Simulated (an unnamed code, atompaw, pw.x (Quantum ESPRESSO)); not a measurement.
## What a changed setting does to a pw.x run (fcc Hf)

Potential: PAW, atompaw 4.2.0.5, PBE; core [Kr] 4d10 4f14, reference 5s2 5p6 5d2 6s2 6p0; waves: 5s (bound): rc 1.35 bohr; 6s (bound): rc 2.65 bohr; 5p (bound): rc 2.20 bohr; 6p (bound, empty): rc 2.65 bohr; 5d (bound): rc 2.65 bohr; 5d channel at 2.25 Ry: rc 2.65 bohr; local part: bessel scheme, radius 1.85 bohr; core correction: smooth core density matched at 1.08 bohr; augmentation: sinc compensation charge, radius 2.35 bohr; PAW radius 2.65 bohr; waves and projectors: custom polynom vanderbiltortho.

The reference run (k-mesh 13³, cutoffs 70/700 Ry, Fermi–Dirac 0.01 Ry, mixing_beta 0.4, conv_thr 1e-9, no spin) gives -0.57 GPa at 22.681 Å³/atom, where all-electron LAPW gives -0.23 GPa. This run, with its own iteration cap, changes k-mesh points per axis to 1, a wrong or extreme entry chosen on purpose.

```
&control
  calculation='scf', prefix='x', pseudo_dir='./', outdir='./tmp', tstress=.true., disk_io='none'
/
&system
  ibrav=0, nat=1, ntyp=1, ecutwfc=70, ecutrho=700, nbnd=14,
  occupations='smearing', smearing='fd', degauss=0.01
/
&electrons
  conv_thr=1e-09, mixing_beta=0.4, electron_maxstep=70
/
ATOMIC_SPECIES
Hf 1.0 Hf.UPF
CELL_PARAMETERS angstrom
  0.00000000 2.24669474 2.24669474
  2.24669474 0.00000000 2.24669474
  2.24669474 2.24669474 0.00000000
ATOMIC_POSITIONS crystal
Hf 0.0000 0.0000 0.0000
K_POINTS automatic
1 1 1 0 0 0
```

```bash
pw.x < Hf.scf.in > Hf.scf.out
```

Task: How does the run end?

Result: It converges in 6 iterations; the free energy moves by -2.00 eV/atom and the pressure by +42.97 GPa. The result is not a property of the crystal.

```
Message from routine setup:
     using ibrav=0 with symmetry is DISCOURAGED, use correct ibrav instead
     lattice parameter (alat)  =       6.0042  a.u.
     unit-cell volume          =     153.0590 (a.u.)^3
     number of electrons       =        12.00
     number of Kohn-Sham states=           14
     kinetic-energy cutoff     =      70.0000  Ry
     charge density cutoff     =     700.0000  Ry
     scf convergence threshold =      1.0E-09
     Exchange-correlation= SLA PW PBX PBC
     number of k points=     1  Fermi-Dirac smearing, width (Ry)=  0.0100
     iteration #  1     ecut=    70.00 Ry     beta= 0.40
     total energy              =    -696.36364484 Ry
     estimated scf accuracy    <       0.01162340 Ry
     iteration #  2     ecut=    70.00 Ry     beta= 0.40
     total energy              =    -696.36432466 Ry
     estimated scf accuracy    <       0.00377580 Ry
     iteration #  3     ecut=    70.00 Ry     beta= 0.40
     total energy              =    -696.36454213 Ry
     estimated scf accuracy    <       0.00008490 Ry
     iteration #  4     ecut=    70.00 Ry     beta= 0.40
     total energy              =    -696.36456015 Ry
     estimated scf accuracy    <       0.00000153 Ry
     iteration #  5     ecut=    70.00 Ry     beta= 0.40
     total energy              =    -696.36456031 Ry
     estimated scf accuracy    <       0.00000011 Ry
     iteration #  6     ecut=    70.00 Ry     beta= 0.40
     the Fermi energy is    15.9153 ev
!    total energy              =    -696.36456033 Ry
     estimated scf accuracy    <          4.5E-10 Ry
     smearing contrib. (-TS)   =      -0.03819085 Ry
     The total energy is F=E-TS. E is the sum of the following terms:
     one-electron contribution =     -17.58965850 Ry
     hartree contribution      =      15.51442489 Ry
     xc contribution           =     -35.61653937 Ry
     ewald contribution        =     -77.75276395 Ry
     one-center paw contrib.   =    -580.88183256 Ry
     convergence has been achieved in   6 iterations
          total   stress  (Ry/bohr**3)                   (kbar)     P=      424.04
     Message from routine punch:
     Nothing written, as per user request (disk_io='none')
```

The run took about 7.9 s on one core of a shared host (AMD EPYC 7R43 64-Core Processor, 256 threads, 1004 GiB, load 33).

Quantum ESPRESSO was version 7.5.
